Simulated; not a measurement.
**Calculated with an electronic-structure code: LiCuO2, settings compared**

input.yaml:

```yaml
crystal:
  lattice:
    - [3.81351566, -0.03106874, 2.94015501]
    - [1.27129561, 4.85525171, 0.0]
    - [1.27299821, 0.03106874, -2.94015501]
  atoms:
    - { symbol: O, position: [0.1725, 0.23, 0.2525] }
    - { symbol: O, position: [0.6725, 0.23, 0.7525] }
    - { symbol: O, position: [0.3275, 0.77, 0.2475] }
    - { symbol: O, position: [0.8275, 0.77, 0.7475] }
    - { symbol: Li, position: [0.25, 0.5, 0.75] }
    - { symbol: Li, position: [0.75, 0.5, 0.25] }
    - { symbol: Cu, position: [0.0, 0.0, 0.0] }
    - { symbol: Cu, position: [0.5, 0.0, 0.5] }
kpoints:
  mp_grid: { grid: [4, 4, 6], shift: [0.0, 0.5, 0.0] }
magnetization:
  spin_polarized: true
scf:
  occupations: { method: fermi_dirac, width: 0.094 }
hamiltonian:
  pseudopotentials: { kind: paw }
  xc: r2scan
  hubbard:
    projectors: all-electron-ortho-atomic
    sites: [{ species: Cu, l: d, u: 7.76, j: 0.78 }]
basis:
  ecutwfc: 500
output:
  forces: true
  stress: true
  eigenvalues: true
  write_density: true
  write_potential: true
  elf: true
  volumetric_format: npy
```

Run with:

```bash
dft run input.yaml --threads 1 --pin off --max-ram 2560MiB --backend cpu --events-out ev --progress --plain --runs-dir out
```

Origin of the cell: a known structure type with other elements, at an estimated volume, so it need not be a known compound.

Output of this run (shortened):

```
O: projections on atomic orbitals take those of the free atom [He] 2s2 2p4, of charge +0.00 (hamiltonian.pseudopotentials.projection_atoms); the dataset's partial waves leave at most 1.9e-8 o […]
Li: projections on atomic orbitals take those of the free atom 1s2 2s1, of charge +0.00 (hamiltonian.pseudopotentials.projection_atoms); the dataset's partial waves leave at most 8.9e-11 of a […]
Cu: projections on atomic orbitals take those of the free atom [Ne] 3s2 3p6 3d10 4s1, of charge +0.00 (hamiltonian.pseudopotentials.projection_atoms); the dataset's partial waves leave at mos […]
band count auto-derived: 43 (N_el = 68.0; filled up to band 34; 42 by the electrons, moments and atoms)
Pseudopotentials: kind: paw
Pseudopotential: O, paw, valence charge 6, recommended cutoff 500 eV (meta_gga), O.paw
Pseudopotential: Li, paw, valence charge 3, recommended cutoff 500 eV (meta_gga), Li.paw
Pseudopotential: Cu, paw, valence charge 19, recommended cutoff 500 eV (meta_gga), Cu.paw
Functional definition: r2SCAN
  exchange = r2scan_x(k0 = k0, k1 = k1, a1 = a1)
  correlation = r2scan_c
[… 14 lines left out …]
Initial density: superposition of atomic densities (chi_scale 0.1, normalization cell, long waves kept (reshape's long-wave potential 0.15 eV rms))
Functional: x = r2scan, c = r2scan; τ floored in thin density (d = 2e-4 eV/Å³)
SCF iter   1: F=—  HF=-15939.424830 eV  Δρ=5.45e-2  dr2=4.58e0  dr2_τ=4.63e-2  dr2_m=0.00e0  M=0.000 μB ∫|m|=0.000 μB  defer=22
SCF iter   2: F=—  HF=-15935.899465 eV  Δρ=6.63e-2  dr2=6.67e-1  dr2_τ=1.08e-1  dr2_m=2.14e0  M=2.776 μB ∫|m|=2.776 μB  defer=110
SCF iter   3: F=—  HF=-15938.409535 eV  Δρ=5.45e-2  dr2=5.91e-1  dr2_τ=7.87e-2  dr2_m=1.51e0  M=0.105 μB ∫|m|=0.539 μB  defer=132
SCF iter   4: F=—  HF=-15939.650384 eV  Δρ=4.28e-2  dr2=4.97e-1  dr2_τ=1.44e-2  dr2_m=8.89e-1  M=0.014 μB ∫|m|=0.377 μB  defer=227
SCF iter   5: F=—  HF=-15941.331824 eV  Δρ=6.68e-3  dr2=7.68e-2  dr2_τ=4.36e-3  dr2_m=3.88e-3  M=-0.000 μB ∫|m|=0.057 μB  defer=227
[… 5 lines left out …]
SCF iter  11: F=—  HF=-15941.270967 eV  Δρ=5.53e-4  dr2=7.34e-4  dr2_τ=2.32e-6  dr2_m=0.00e0  M=0.000 μB ∫|m|=0.000 μB  defer=37
SCF iter  12: F=—  HF=-15941.270960 eV  Δρ=3.37e-4  dr2=3.84e-4  dr2_τ=1.04e-6  dr2_m=0.00e0  M=0.000 μB ∫|m|=0.000 μB  defer=37
SCF iter  13: F=—  HF=-15941.270888 eV  Δρ=6.79e-5  dr2=2.53e-5  dr2_τ=4.78e-7  dr2_m=0.00e0  M=0.000 μB ∫|m|=0.000 μB  defer=37
SCF iter  14: F=—  HF=-15941.270886 eV  Δρ=1.56e-5  dr2=7.95e-7  dr2_τ=5.89e-9  dr2_m=0.00e0  M=0.000 μB ∫|m|=0.000 μB  defer=37
SCF iter  15: F=-15941.270886 eV  HF=-15941.270886 eV  Δρ=3.32e-6  dr2=3.45e-8  dr2_τ=4.78e-10  dr2_m=0.00e0  M=0.000 μB ∫|m|=0.000 μB
SCF 1 converged in 15 iterations: F = -15941.270886 eV  dr2 = 3.45e-8
SCF converged after 15 iterations
Magnetization: 0.0000 μB (34.0000 up, 34.0000 down)
Absolute magnetization: 0.0000 μB (∫|ρ↑−ρ↓|)
Spin contamination: 0.0000 ħ² per cell (⟨S²⟩ above its minimum at these occupations)
Per-site moments (μB) at R_I (Å): [(0.0, 0.705468), (0.0, 0.705468), (0.0, 0.705468), (0.0, 0.705468), (0.0, 0.882750), (0.0, 0.882750), (0.0, 0.705468), (0.0, 0.705468)]
Free energy (F): -15941.270886 eV
Harris-Foulkes:  -15941.270886 eV  (|F-HF|=5.63e-9)
Internal energy: -15941.270837 eV  (E = F + TS)
E sigma→0 (E₀):  -15941.270862 eV
Entropy (-TS):   -0.000049 eV (-0.006 meV/atom)
Fermi energy:    8.232698 eV
--- Per-component energies (eV) ---
  E_band       = -1322.732388
  E_kinetic    = 1355.550403
  E_local      = -13454.356246  (includes V_loc(G=0)·N_el)
  E_nonlocal   = 896.276757
  E_hartree    = 5856.141624
  E_xc         = -487.615826
  E_vxc        = -710.402793  (∫ρ·V_xc dr)
  E_hubbard    = 3.983184  (on-site DFT+U / exact-exchange correction)
  E_vhub       = -56.091569  (the Hubbard potential's part of the band-sum identity)
  E_paw        = -4015.450993  (= ΣΔE_a)
  E_vpaw       = -1113.699424  (= ΣTr[D̂ρ^β])
  E_aug_tail   = 0.004233  (compensation charges beyond the density's cutoff)
  E_vtau       = 47.696234  (kinetic-family band-sum trace: ∫τ·v_τ [+ j·A + Jᵃ·Aᵃ] dr)
  E_ewald      = -6095.073994
[… 12 lines left out …]
  atom   5  Li     0.000000     0.000000     0.000000
  atom   6  Li     0.000000     0.000000     0.000000
  atom   7  Cu     0.000000     0.000000     0.000000
  atom   8  Cu    -0.000000     0.000000     0.000000
  max |Σ_I F_I| component: 2.22e-16 eV/Å
--- Stress (GPa, compression-positive) ---
       52.923871      -0.003798       0.011977
       -0.003798      35.112509      -6.052066
        0.011976      -6.052080      -1.985778
  P = ⅓ Tr σ = 28.6835 GPa (286.835 kbar)
Occupation matrices written to <dir>
```

The same input was run again with these changes:

1. `hamiltonian.xc` r2scan → pbesol
2. `scf.occupations.method` fermi_dirac → gaussian; `scf.occupations.width` 0.094 → 0.1; `hamiltonian.dispersion` default → d3bjatm
3. `kpoints.mp_grid.shift` [0.0, 0.5, 0.0] → [0.5, 0.5, 0.5]; `scf.occupations.width` 0.094 → 0.1
4. `scf.occupations` { method: fermi_dirac, width: 0.094 } → { method: gaussian, width: 1.0 }; `scf.max_iter` default → 50

```json
{"run": "base", "end": "converged", "SCF iterations": "15", "P (GPa)": "28.68", "max force component (eV/Å)": "4.311", "moment (μB)": "0.00", "ΔE(σ→0) (meV/atom)": "0"}
{"run": "1", "end": "converged", "SCF iterations": "15", "P (GPa)": "28.64", "max force component (eV/Å)": "4.274", "moment (μB)": "0.00", "ΔE(σ→0) (meV/atom)": "–"}
{"run": "2", "end": "converged", "SCF iterations": "15", "P (GPa)": "27.40", "max force component (eV/Å)": "4.313", "moment (μB)": "0.00", "ΔE(σ→0) (meV/atom)": "–"}
{"run": "3", "end": "converged", "SCF iterations": "15", "P (GPa)": "28.68", "max force component (eV/Å)": "4.311", "moment (μB)": "0.00", "ΔE(σ→0) (meV/atom)": "0.00"}
{"run": "4", "end": "converged", "SCF iterations": "18", "P (GPa)": "29.55", "max force component (eV/Å)": "4.407", "moment (μB)": "0.00", "ΔE(σ→0) (meV/atom)": "11.82"}
```

Energies are compared only where functional, datasets, charge and starting cell are the same.

Not properties of the system: run 4 (a smearing of electronvolts).

Caveats of the base run: spin is on but no moment was typed; the given cell is far from equilibrium, with atoms too close or a volume far off.

Run 4: the k mesh is coarse if the cell is a metal; wide smearing.

The base run took 110 s on 1 thread of Arm Neoverse N1 (shared host), peak memory 0.9 GiB, from the program's own first density.
